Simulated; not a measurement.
All numbers below come from an electronic-structure code, DFT PBE, scalar-relativistic, plane waves, PAW. Settings: cutoff 420 eV, Γ-centred meshes spaced at most about 0.3 Å⁻¹ (2π included), Gaussian smearing. No spin polarisation.

All energies are static (0 K, no zero-point motion).

Two relaxed structures of AlB2As3:

1.

```yaml
crystal:
  lattice:
    - [3.57918, 0.00000, 0.00000]
    - [-1.78959, 3.09966, 0.00000]
    - [0.00000, 0.00000, 18.25390]
  atoms:
    - { symbol: Al, position: [0.33333, 0.66667, 0.00187] }
    - { symbol: Al, position: [0.66667, 0.33333, 0.50187] }
    - { symbol: B, position: [0.33333, 0.66667, 0.32760] }
    - { symbol: B, position: [0.33333, 0.66667, 0.67534] }
    - { symbol: B, position: [0.66667, 0.33333, 0.17534] }
    - { symbol: B, position: [0.66667, 0.33333, 0.82760] }
    - { symbol: As, position: [0.33333, 0.66667, 0.13816] }
    - { symbol: As, position: [0.33333, 0.66667, 0.44205] }
    - { symbol: As, position: [0.33333, 0.66667, 0.79098] }
    - { symbol: As, position: [0.66667, 0.33333, 0.29098] }
    - { symbol: As, position: [0.66667, 0.33333, 0.63816] }
    - { symbol: As, position: [0.66667, 0.33333, 0.94205] }
```

2.

```yaml
crystal:
  lattice:
    - [3.59754, 0.00000, 0.00000]
    - [-1.79877, 3.11556, 0.00000]
    - [0.00000, 0.00000, 9.05779]
  atoms:
    - { symbol: Al, position: [0.33333, 0.66667, 0.66933] }
    - { symbol: B, position: [0.00000, 0.00000, 0.01791] }
    - { symbol: B, position: [0.66667, 0.33333, 0.32037] }
    - { symbol: As, position: [0.33333, 0.66667, 0.94394] }
    - { symbol: As, position: [0.66667, 0.33333, 0.55050] }
    - { symbol: As, position: [0.00000, 0.00000, 0.24794] }
```

Task: Which would you expect to be lower, and how large is the difference?

Result: Cell 2 is lower, by 12 meV/atom. Cell 1 has Al and B ordered on wurtzite sites, space group P6_3mc (No. 186), 16.9 Å³/atom and a gap of 0.15 eV on its mesh; cell 2 has Al and B ordered on zinc blende sites, space group P3m1 (No. 156), 16.9 Å³/atom and a gap of 0.36 eV. Counting As atoms around Al and B (those within 1.25 times the shortest such distance or 1.15 times the sum of covalent radii), cell 1 and cell 2 both have Al 4, B 4. Both come from invented guesses. Shaken at random and relaxed again, cell 2 came back. The lowest form computed isn't among them: it has Al and B ordered on zinc blende sites, space group I-4m2 (No. 119), 16.8 Å³/atom and lies 30 meV/atom below the best shown.

Kohn–Sham gaps at this level usually fall short of measured ones. Cells without such a test can be saddle points. Some candidate types were left out of the draw beforehand, so a known form may be missing.
